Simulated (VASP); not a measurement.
# BN: G0W0 on PBE, by tags set and frequency points

BN, Fmm2 (no. 42), 2 atoms in the cell. PBE, GW; PAW potentials N_GW, B_GW (PBE set).

| Tags set | Frequency points | Quasiparticle gap on the mesh (eV) | Gap of the starting point on the mesh (eV) | Quasiparticle gap at the zone centre (eV) | Starting gap at the zone centre (eV) | Correction of the gap between the band edges on the mesh (eV) |
|---|---|---|---|---|---|---|
| NOMEGA = 48, OMEGAMAX left out | 48 | 6.06 | 4.38 | 7.72 | 6.27 | 1.68 |
| NOMEGA = 48, OMEGAMAX = 30 | 48 | 6.08 | 4.38 | 7.74 | 6.27 | 1.70 |
| NOMEGA = 96, OMEGAMAX left out | 96 | 6.04 | 4.38 | 7.70 | 6.27 | 1.67 |
| NOMEGA = 96, OMEGAMAX = 30 | 96 | 6.05 | 4.38 | 7.70 | 6.27 | 1.67 |
| NOMEGA = 96, OMEGAMAX = 20 | 96 | 6.05 | 4.38 | 7.69 | 6.27 | 1.67 |
| NOMEGA = 96, OMEGAMAX = 60 | 96 | 6.08 | 4.38 | 7.74 | 6.27 | 1.70 |
| NOMEGA = 200, OMEGAMAX left out | 200 | 6.05 | 4.38 | 7.69 | 6.27 | 1.67 |
| NOMEGA = 200, OMEGAMAX = 30 | 200 | 6.04 | 4.38 | 7.70 | 6.27 | 1.66 |

Limits: the gaps are those between levels on the mesh, so a band edge that lies off it isn't seen.

## Input of the first row

INCAR.step1:
```
SYSTEM = BN
PREC = Accurate
ENCUT = 500
ISMEAR = 0
SIGMA = 0.05
LASPH = .True.
LREAL = .False.
GGA = PE
ALGO = Normal
EDIFF = 1E-8
NELM = 150
LWAVE = .True.
LCHARG = .False.
KPAR = 4
```

INCAR.step2, as INCAR.step1 but for:
```
- ALGO = Normal
- NELM = 150
+ ALGO = Exact
+ NELM = 1
+ ISTART = 1
+ NBANDS = 88
+ LOPTICS = .True.
```

INCAR.step3:
```
SYSTEM = BN
PREC = Accurate
ENCUT = 500
ISMEAR = 0
SIGMA = 0.05
LASPH = .True.
LREAL = .False.
GGA = PE
ALGO = EVGW0
NBANDS = 88
NBANDSGW = 8
ENCUTGW = 160
NOMEGA = 48
PRECFOCK = Fast
ISTART = 1
LWAVE = .False.
LCHARG = .False.
NELMGW = 1
KPAR = 4
```

KPOINTS:
```
k-points
0
Gamma
  4 4 4
```

POSCAR:
```
BN
1.0
    0.0000000000      3.4953158300      2.1660912400
    1.2516321000      0.0000000000      2.1660912400
    1.2516321000      3.4953158300      0.0000000000
N B
1 1
Direct
    0.6666513400      0.6666513400      0.3333486600
    0.0000486500      0.0000486500      0.9999513500
```

Commands (each step's output is kept before the next begins):
```
cat potpaw_PBE.64/N_GW/POTCAR potpaw_PBE.64/B_GW/POTCAR > POTCAR
cp INCAR.step1 INCAR
mpirun -np 4 vasp_std > vasp.out
cp INCAR.step2 INCAR
mpirun -np 4 vasp_std > vasp.out
cp INCAR.step3 INCAR
mpirun -np 4 vasp_std > vasp.out
```

Changes of the last row against the first:
```
(step 3)
- NOMEGA = 48
+ NOMEGA = 200
+ OMEGAMAX = 30
```

VASP 6.6.1 took 32 s on 4 cores (Intel Xeon Platinum 8259CL @ 2.50GHz (Skylake/Cascade Lake)), a shared host.
